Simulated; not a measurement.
# Se on Al(111): change of the work function, part 2 of 5

Aim: the work function of Al(111) at several coverages of Se (fcc site), and the dipole that each adsorbate carries.

Plane-wave DFT, RPBE, built-in PAW.

So far, work function, upper face (eV): step 2 (the clean slab) 3.97.

## 3. Adsorbate added, k-mesh 4×4×1, coverage 0.111 ML

System of this step: Se/Al(111). The cell holds 37 atoms: 36 Al and 1 Se. Its edges and angles: a = 8.591 Å, b = 8.591 Å, c = 26.933 Å, α = 90.0°, β = 90.0°, γ = 60.0°. Vacuum lies along c.

The clean slab as it ended is repeated in the plane and the adsorbate is set on one face; the cell's size fixes the coverage, and the k-mesh shrinks with it to keep the sampling density about even. Adsorbate and upper layers relax, since the dipole depends on the height.

input.yaml reads:

```yaml
crystal:
  lattice:
    - [8.5913473915, 0.0, 0.0]
    - [4.2956736957, 7.4403250937, 0.0]
    - [0.0, 0.0, 26.9331166961]
  atoms:
    - { symbol: Al, position: [0.0, 0.0, 0.3341611037] }
    - { symbol: Al, position: [0.1111111111, 0.1111111111, 0.4209787051] }
    - { symbol: Al, position: [0.2222222222, 0.2222222222, 0.5069880807] }
    - { symbol: Al, position: [0.0, 0.0, 0.5947130414] }
    - { symbol: Al, position: [0.0, 0.3333333333, 0.3341611037] }
    - { symbol: Al, position: [0.1111111111, 0.4444444444, 0.4209787051] }
    - { symbol: Al, position: [0.2222222222, 0.5555555556, 0.5069880807] }
    - { symbol: Al, position: [0.0, 0.3333333333, 0.5947130414] }
    - { symbol: Al, position: [0.0, 0.6666666667, 0.3341611037] }
    - { symbol: Al, position: [0.1111111111, 0.7777777778, 0.4209787051] }
    - { symbol: Al, position: [0.2222222222, 0.8888888889, 0.5069880807] }
    - { symbol: Al, position: [0.0, 0.6666666667, 0.5947130414] }
    - { symbol: Al, position: [0.3333333333, 0.0, 0.3341611037] }
    - { symbol: Al, position: [0.4444444444, 0.1111111111, 0.4209787051] }
    - { symbol: Al, position: [0.5555555556, 0.2222222222, 0.5069880807] }
    - { symbol: Al, position: [0.3333333333, 0.0, 0.5947130414] }
    - { symbol: Al, position: [0.3333333333, 0.3333333333, 0.3341611037] }
    - { symbol: Al, position: [0.4444444444, 0.4444444444, 0.4209787051] }
    - { symbol: Al, position: [0.5555555556, 0.5555555556, 0.5069880807] }
    - { symbol: Al, position: [0.3333333333, 0.3333333333, 0.5947130414] }
    - { symbol: Al, position: [0.3333333333, 0.6666666667, 0.3341611037] }
    - { symbol: Al, position: [0.4444444444, 0.7777777778, 0.4209787051] }
    - { symbol: Al, position: [0.5555555556, 0.8888888889, 0.5069880807] }
    - { symbol: Al, position: [0.3333333333, 0.6666666667, 0.5947130414] }
    - { symbol: Al, position: [0.6666666667, 0.0, 0.3341611037] }
    - { symbol: Al, position: [0.7777777778, 0.1111111111, 0.4209787051] }
    - { symbol: Al, position: [0.8888888889, 0.2222222222, 0.5069880807] }
    - { symbol: Al, position: [0.6666666667, 0.0, 0.5947130414] }
    - { symbol: Al, position: [0.6666666667, 0.3333333333, 0.3341611037] }
    - { symbol: Al, position: [0.7777777778, 0.4444444444, 0.4209787051] }
    - { symbol: Al, position: [0.8888888889, 0.5555555556, 0.5069880807] }
    - { symbol: Al, position: [0.6666666667, 0.3333333333, 0.5947130414] }
    - { symbol: Al, position: [0.6666666667, 0.6666666667, 0.3341611037] }
    - { symbol: Al, position: [0.7777777778, 0.7777777778, 0.4209787051] }
    - { symbol: Al, position: [0.8888888889, 0.8888888889, 0.5069880807] }
    - { symbol: Al, position: [0.6666666667, 0.6666666667, 0.5947130414] }
    - { symbol: Se, position: [0.1111111111, 0.1111111111, 0.6658388963] }
kpoints:
  mp_grid: { grid: [4, 4, 1] }
hamiltonian:
  xc: rpbe
scf:
  occupations: { method: fermi_dirac, width: 0.1 }
  convergence: { dr2_threshold: 1.0e-08 }
efield:
  axis: 3
  dipole_correction: true
  ramp_position: 0.97
  ramp_width: 0.06
relax:
  f_tol: 0.02
  max_steps: 60
  constraints:
    - { sites: [0, 1, 4, 5, 8, 9, 12, 13, 16, 17, 20, 21, 24, 25, 28, 29, 32, 33] }
output:
  bader: true
  write_potential: true
  write_density: true
  volumetric_format: npy
```

The run is started by

```bash
$ dft run input.yaml --threads 4 --pin off --max-ram 6144MiB --backend cpu --events-out ev --progress --plain --runs-dir out
```

Numbers of over 12 decimals in the logs are rounded to 6 here.

Log:

```text
[...]
Crystal: 37 atoms, lattice volume = 1721.630 Å³
Basis set: ecut = 420 eV, 33637 PW (Γ), exchange–correlation on 120×120×384 points (8 copies of the dense FFT grid, shifted against one another)
Bands: 99, of which v1, the nominal top of the filled ones, is band 62 counted from 1 (61 counted from 0)
Symmetry: 6 space group operations
[...]
k-points: 4 of 16 (time reversal used)
[...]
SCF iter   1: F=—  HF=-24926.833866 eV  |F-HF|=—  |Δ(HF+E_count)|=         —  Δρ=1.80e-3  dr2=4.67e-1  ethr=1.77e-3  p=-0.118 e·Å  D=-1.24e-2 V/Å  ΔV_dip=0.33 eV  dr2_dipole=3.17e-2  V_vac-E_F(+/−)=4.19/3.86 eV  ⟨swp⟩=13.0  Hψ=2535  notcnv=0  defer=6
[...]
SCF iter   8: F=-24926.794608 eV  HF=-24926.794608 eV  |F-HF|=1.70e-8  |Δ(HF+E_count)|=   1.06e-7  Δρ=3.38e-7  dr2=3.41e-9  ethr=8.06e-12  p=-0.075 e·Å  D=-7.87e-3 V/Å  ΔV_dip=0.21 eV  dr2_dipole=3.89e-11  V_vac-E_F(+/−)=4.19/3.98 eV  ⟨swp⟩=10.0  Hψ=3050  notcnv=0
SCF 1 converged in 8 iterations: F = -24926.794608 eV  dr2 = 3.41e-9
[...]
relax step   1: F+E_penalty+E_count = -24926.79460759 eV  Δ(F+E_penalty+E_count) = +0.000e0 eV  max|allowed force component| = 4.782e-1 eV/Å  Δτ_max = 0.0000 Å  (8 SCF iters, accepted)
[...]
SCF iter   8: F=-24926.922199 eV  HF=-24926.922199 eV  |F-HF|=2.04e-8  |Δ(HF+E_count)|=   1.19e-7  Δρ=2.88e-7  dr2=2.78e-9  ethr=8.06e-12  p=-0.071 e·Å  D=-7.50e-3 V/Å  ΔV_dip=0.20 eV  dr2_dipole=6.79e-11  V_vac-E_F(+/−)=4.17/3.97 eV  ⟨swp⟩=10.5  Hψ=2620  notcnv=0
SCF 2 converged in 8 iterations: F = -24926.922199 eV  dr2 = 2.78e-9
relax step   2: F+E_penalty+E_count = -24926.92219948 eV  Δ(F+E_penalty+E_count) = -1.276e-1 eV  max|allowed force component| = 1.907e-1 eV/Å  Δτ_max = 0.1123 Å  (8 SCF iters, accepted)
SCF iter   1: F=—  HF=-24926.930496 eV  |F-HF|=—  |Δ(HF+E_count)|=         —  Δρ=3.81e-4  dr2=9.36e-3  ethr=4.83e-5  p=-0.071 e·Å  D=-7.50e-3 V/Å  ΔV_dip=0.20 eV  dr2_dipole=4.92e-4  V_vac-E_F(+/−)=4.17/3.97 eV  ⟨swp⟩=2.0  Hψ=848  notcnv=0  defer=16
[...]
SCF iter   7: F=-24926.928956 eV  HF=-24926.928956 eV  |F-HF|=1.26e-8  |Δ(HF+E_count)|=   6.51e-8  Δρ=3.11e-7  dr2=2.77e-9  ethr=8.06e-12  p=-0.064 e·Å  D=-6.73e-3 V/Å  ΔV_dip=0.18 eV  dr2_dipole=1.17e-10  V_vac-E_F(+/−)=4.15/3.97 eV  ⟨swp⟩=10.0  Hψ=2561  notcnv=0
SCF 3 converged in 7 iterations: F = -24926.928956 eV  dr2 = 2.77e-9
relax step   3: F+E_penalty+E_count = -24926.92895639 eV  Δ(F+E_penalty+E_count) = -6.757e-3 eV  max|allowed force component| = 3.819e-2 eV/Å  Δτ_max = 0.0282 Å  (7 SCF iters, accepted)
SCF iter   1: F=—  HF=-24926.929302 eV  |F-HF|=—  |Δ(HF+E_count)|=         —  Δρ=6.99e-5  dr2=5.18e-4  ethr=2.33e-6  p=-0.064 e·Å  D=-6.73e-3 V/Å  ΔV_dip=0.18 eV  dr2_dipole=2.16e-5  V_vac-E_F(+/−)=4.15/3.97 eV  ⟨swp⟩=2.0  Hψ=744  notcnv=0  defer=16
[...]
SCF iter   6: F=-24926.929404 eV  HF=-24926.929404 eV  |F-HF|=1.72e-8  |Δ(HF+E_count)|=   6.02e-8  Δρ=2.53e-7  dr2=2.22e-9  ethr=8.06e-12  p=-0.063 e·Å  D=-6.57e-3 V/Å  ΔV_dip=0.18 eV  dr2_dipole=2.54e-10  V_vac-E_F(+/−)=4.15/3.97 eV  ⟨swp⟩=10.0  Hψ=2530  notcnv=0
SCF 4 converged in 6 iterations: F = -24926.929404 eV  dr2 = 2.22e-9
relax step   4: F+E_penalty+E_count = -24926.92940401 eV  Δ(F+E_penalty+E_count) = -4.476e-4 eV  max|allowed force component| = 1.834e-3 eV/Å  Δτ_max = 0.0036 Å  (6 SCF iters, accepted)
NSCF: frozen V_eff on 4 k-points
[...]
SCF converged after 6 iterations
Free energy (F): -24926.929404 eV
[...]
Internal energy: -24926.434976 eV  (E = F + TS)
E sigma→0 (E₀):  -24926.682190 eV
Entropy (-TS):   -0.494428 eV (-13.363 meV/atom)
Fermi energy:    0.354411 eV
Dipole field:    D = -0.006578 V/Å  (p = -0.062584 e·Å, saw-weighted, corrected)
Work function:   Φ+ = 4.1475 eV   Φ− = 3.9703 eV
[...]
--- Forces (eV/Å), atoms counted from 1 ---
  atom   1  Al     0.07990080     0.04613075    -0.08213729
  atom   2  Al     0.00000000     0.00000000     0.17303923
  atom   3  Al    -0.00027705    -0.00015995    -0.00000896
  atom   4  Al    -0.00055842    -0.00032241    -0.00183375
  atom   5  Al     0.00000000    -0.09226150    -0.08213729
  atom   6  Al    -0.06793581    -0.08522924     0.05774807
  atom   7  Al    -0.00055078     0.00031799    -0.00006326
  atom   8  Al    -0.00000000     0.00064481    -0.00183375
  atom   9  Al     0.05182268    -0.02991984    -0.03606126
  atom  10  Al     0.03984279     0.10144876     0.05774807
  atom  11  Al    -0.00000000     0.00031991    -0.00000896
  atom  12  Al    -0.00044530     0.00025709     0.00006212
  atom  13  Al    -0.07990080     0.04613075    -0.08213729
  atom  14  Al    -0.10777860    -0.01621951     0.05774807
  atom  15  Al     0.00000000    -0.00063599    -0.00006326
  atom  16  Al     0.00055842    -0.00032241    -0.00183375
  atom  17  Al    -0.00501616    -0.00289608    -0.10702054
  atom  18  Al     0.00000000     0.00000000     0.08267790
  atom  19  Al     0.00055078     0.00031799    -0.00006326
  atom  20  Al     0.00021665     0.00012508     0.00053644
  atom  21  Al    -0.00000000     0.00579217    -0.10702054
  atom  22  Al    -0.03984279     0.10144876     0.05774807
  atom  23  Al     0.00020932    -0.00012085     0.00136420
  atom  24  Al     0.00000000    -0.00025017     0.00053644
  atom  25  Al    -0.00000000     0.05983967    -0.03606126
  atom  26  Al     0.10777860    -0.01621951     0.05774807
  atom  27  Al     0.00027705    -0.00015995    -0.00000896
  atom  28  Al     0.00000000    -0.00051419     0.00006212
  atom  29  Al     0.00501616    -0.00289608    -0.10702054
  atom  30  Al     0.06793581    -0.08522924     0.05774807
  atom  31  Al    -0.00000000     0.00024170     0.00136420
  atom  32  Al    -0.00021665     0.00012508     0.00053644
  atom  33  Al    -0.05182268    -0.02991984    -0.03606126
  atom  34  Al    -0.00000000     0.00000000     0.07398996
  atom  35  Al    -0.00020932    -0.00012085     0.00136420
  atom  36  Al     0.00044530     0.00025709     0.00006212
  atom  37  Se     0.00000000     0.00000000    -0.00069908
  max |Σ_I F_I| component: 9.58e-6 eV/Å
--- Band table (eV) ---
  k-point 0: bands = [... 58 lower, -0.2542, -0.1399, -0.0077, 0.0136, 0.0136, 0.0178, 0.1750, 0.1750, ... 33 higher]
  k-point 1: bands = [... 58 lower, -0.0749, 0.0443, 0.0553, 0.1061, 0.1352, 0.1956, 0.4516, 0.5527, ... 33 higher]
  k-point 2: bands = [... 58 lower, 0.0225, 0.3844, 0.4324, 0.5492, 0.5811, 0.5906, 0.7469, 0.7798, ... 33 higher]
  k-point 3: bands = [... 58 lower, -0.0529, 0.2158, 0.4235, 0.5051, 0.6070, 0.6625, 0.7955, 0.8806, ... 33 higher]
--- Relaxed structure (4 steps of the walk, 4 accepted, 0 SCFs on fresh bases) ---
  F+E_penalty+E_count = -24926.92940401 eV   max|allowed force component| = 1.834e-3 eV/Å
  atoms:
    - { symbol: Al, position: [1.1111113280699718e-11, 1.1111113280699722e-11, 0.3341611037] }
    - { symbol: Al, position: [0.111111, 0.111111, 0.4209787051] }
    - { symbol: Al, position: [0.220554, 0.220554, 0.509500] }
    - { symbol: Al, position: [-0.00721944, -0.00721944, 0.597568] }
    - { symbol: Al, position: [1.1111084274872951e-11, 0.333333, 0.3341611037] }
    - { symbol: Al, position: [0.111111, 0.444444, 0.4209787051] }
    - { symbol: Al, position: [0.220545, 0.556394, 0.505896] }
    - { symbol: Al, position: [-0.00721944, 0.347772, 0.597568] }
    - { symbol: Al, position: [-2.2222224060897133e-11, 0.666667, 0.3341611037] }
    - { symbol: Al, position: [0.111111, 0.777778, 0.4209787051] }
    - { symbol: Al, position: [0.220554, 0.892226, 0.509500] }
    - { symbol: Al, position: [0.000411571, 0.666461, 0.594617] }
    - { symbol: Al, position: [0.333333, 1.1111113280699722e-11, 0.3341611037] }
    - { symbol: Al, position: [0.444444, 0.111111, 0.4209787051] }
    - { symbol: Al, position: [0.556394, 0.220545, 0.505896] }
    - { symbol: Al, position: [0.347772, -0.00721944, 0.597568] }
    - { symbol: Al, position: [0.333333, 0.333333, 0.3341611037] }
    - { symbol: Al, position: [0.444444, 0.444444, 0.4209787051] }
    - { symbol: Al, position: [0.556394, 0.556394, 0.505896] }
    - { symbol: Al, position: [0.334849, 0.334849, 0.591925] }
    - { symbol: Al, position: [0.333333, 0.666667, 0.3341611037] }
    - { symbol: Al, position: [0.444444, 0.777778, 0.4209787051] }
    - { symbol: Al, position: [0.555501, 0.888916, 0.506184] }
    - { symbol: Al, position: [0.334849, 0.663636, 0.591925] }
    - { symbol: Al, position: [0.666667, -2.2222204306928902e-11, 0.3341611037] }
    - { symbol: Al, position: [0.777778, 0.111111, 0.4209787051] }
    - { symbol: Al, position: [0.892226, 0.220554, 0.509500] }
    - { symbol: Al, position: [0.666461, 0.000411571, 0.594617] }
    - { symbol: Al, position: [0.666667, 0.333333, 0.3341611037] }
    - { symbol: Al, position: [0.777778, 0.444444, 0.4209787051] }
    - { symbol: Al, position: [0.888916, 0.555501, 0.506184] }
    - { symbol: Al, position: [0.663636, 0.334849, 0.591925] }
    - { symbol: Al, position: [0.666667, 0.666667, 0.3341611037] }
    - { symbol: Al, position: [0.777778, 0.777778, 0.4209787051] }
    - { symbol: Al, position: [0.888916, 0.888916, 0.506184] }
    - { symbol: Al, position: [0.666461, 0.666461, 0.594617] }
    - { symbol: Se, position: [0.111111, 0.111111, 0.664803] }
--- Bader charges: 37 sites ---
  site symbol  charge [e]  shift [e]
     0     Al      0.0147     0.0000
     1     Al      0.0073     0.0000
     2     Al      0.0202     0.0000
     3     Al      0.5110     0.0001
     4     Al      0.0147     0.0000
     5     Al     -0.0217     0.0000
     6     Al     -0.0373     0.0000
     7     Al      0.5110     0.0001
     8     Al      0.0254     0.0000
     9     Al     -0.0217     0.0000
    10     Al      0.0202     0.0000
    11     Al      0.0258     0.0000
    12     Al      0.0147     0.0000
    13     Al     -0.0217     0.0000
    14     Al     -0.0373     0.0000
    15     Al      0.5110     0.0001
    16     Al      0.0332     0.0000
    17     Al     -0.0177     0.0000
    18     Al     -0.0373     0.0000
    19     Al     -0.0207     0.0000
    20     Al      0.0332     0.0000
    21     Al     -0.0217     0.0000
    22     Al     -0.0425     0.0000
    23     Al     -0.0206     0.0000
    24     Al      0.0254     0.0000
    25     Al     -0.0217     0.0000
    26     Al      0.0202     0.0000
    27     Al      0.0258     0.0000
    28     Al      0.0332     0.0000
    29     Al     -0.0217     0.0000
    30     Al     -0.0425     0.0000
    31     Al     -0.0206     0.0000
    32     Al      0.0254     0.0000
    33     Al     -0.0158     0.0000
    34     Al     -0.0425     0.0000
    35     Al      0.0258     0.0000
    36     Se     -1.4336     0.0005
  estimated error of the sums over rays = 4.0e-4 e
```

Wall time 2.6 min (4 threads of Arm Neoverse V2, shared host); peak memory 3.3 GiB; 9.1 min of CPU time.

Relaxation path:

```tsv
step	energy less that of the first step (eV)	largest force component (eV/Å)
1	0.0000	0.4782
2	-0.1276	0.1907
3	-0.1343	0.0382
4	-0.1348	0.0018
```

Forces are held to the 6 operations that the run works with; a distortion that breaks them can't arise in this run.

The atoms that moved most (Å):

```tsv
atom	dx	dy	dz	length
Al8	0.000	0.107	0.077	0.132
Al16	0.093	-0.054	0.077	0.132
Al4	-0.093	-0.054	0.077	0.132
Al20	0.020	0.011	-0.075	0.078
Al24	0.000	-0.023	-0.075	0.078
Al32	-0.020	0.011	-0.075	0.078
Al11	0.000	0.025	0.068	0.072
Al3	-0.022	-0.012	0.068	0.072
```

The relaxed structure:

```
Al Se
1.0
     8.59135    0.00000    0.00000
     4.29567    7.44033    0.00000
     0.00000    0.00000   26.93312
Al Se
36 1
Direct
  0.00000 0.00000 0.33416
  0.11111 0.11111 0.42098
  0.22055 0.22055 0.50950
  0.99278 0.99278 0.59757
  0.00000 0.33333 0.33416
  0.11111 0.44444 0.42098
  0.22055 0.55639 0.50590
  0.99278 0.34777 0.59757
  0.00000 0.66667 0.33416
  0.11111 0.77778 0.42098
  0.22055 0.89223 0.50950
  0.00041 0.66646 0.59462
  0.33333 0.00000 0.33416
  0.44444 0.11111 0.42098
  0.55639 0.22055 0.50590
  0.34777 0.99278 0.59757
  0.33333 0.33333 0.33416
  0.44444 0.44444 0.42098
  0.55639 0.55639 0.50590
  0.33485 0.33485 0.59193
  0.33333 0.66667 0.33416
  0.44444 0.77778 0.42098
  0.55550 0.88892 0.50618
  0.33485 0.66364 0.59193
  0.66667 0.00000 0.33416
  0.77778 0.11111 0.42098
  0.89223 0.22055 0.50950
  0.66646 0.00041 0.59462
  0.66667 0.33333 0.33416
  0.77778 0.44444 0.42098
  0.88892 0.55550 0.50618
  0.66364 0.33485 0.59193
  0.66667 0.66667 0.33416
  0.77778 0.77778 0.42098
  0.88892 0.88892 0.50618
  0.66646 0.66646 0.59462
  0.11111 0.11111 0.66480
```

Numbers from this step:

- energy at zero smearing: -24926.6822 eV
- work function, upper face: 4.147 eV
- work function, lower face: 3.970 eV
- dipole along the normal: -0.06258 e·Å
- step between the vacuum levels: 0.1772 eV

Running mean over 2.338 Å of the planar mean; the ramp of the sawtooth is left out. Electron's electrostatic potential energy less the Fermi level against z:

z (Å), electron's electrostatic potential energy less the Fermi level (eV) and a bar from the least value:
```
        4       3.97 #############################
        5       3.96 #############################
        6       3.87 #############################
        7       2.86 ##########################
        8      -1.41 ###########
        9      -4.44 #
       10      -4.62 
       11      -4.64 
       12      -4.70 
       13      -4.69 
       14      -4.62 
       15      -4.57 
       16      -4.58 
       17      -2.12 #########
       18       1.96 #######################
       19       3.46 ############################
       20       4.06 ##############################
       21       4.14 ##############################
       22       4.15 ##############################
       23       4.15 ##############################
```

The relaxation took 4 steps and lowered the energy by 0.13 eV; the largest force on the free atoms ends at 0.0018 eV/Å.

The covered face has 4.15 eV, +0.18 eV against the clean one; the bare back face has moved by -0.00 eV, a measure of how thin the slab is.

(Continued in part 3 of 5.)

[Logs are printed without paths, hosts, clocks, repeated set-up lines and the standing remarks that a program may print on its own settings, such as how far it seeks lower states.]

[Hosts, paths, dates, database ids (printed as entryN), source tags and the programs' standing remarks are cut or masked in the printed files.]

[Maps of the electrostatic potential energy from the program leave out the sawtooth potential of an applied field or a dipole correction, so their vacuum need not be flat; planar profiles and work functions include it.]
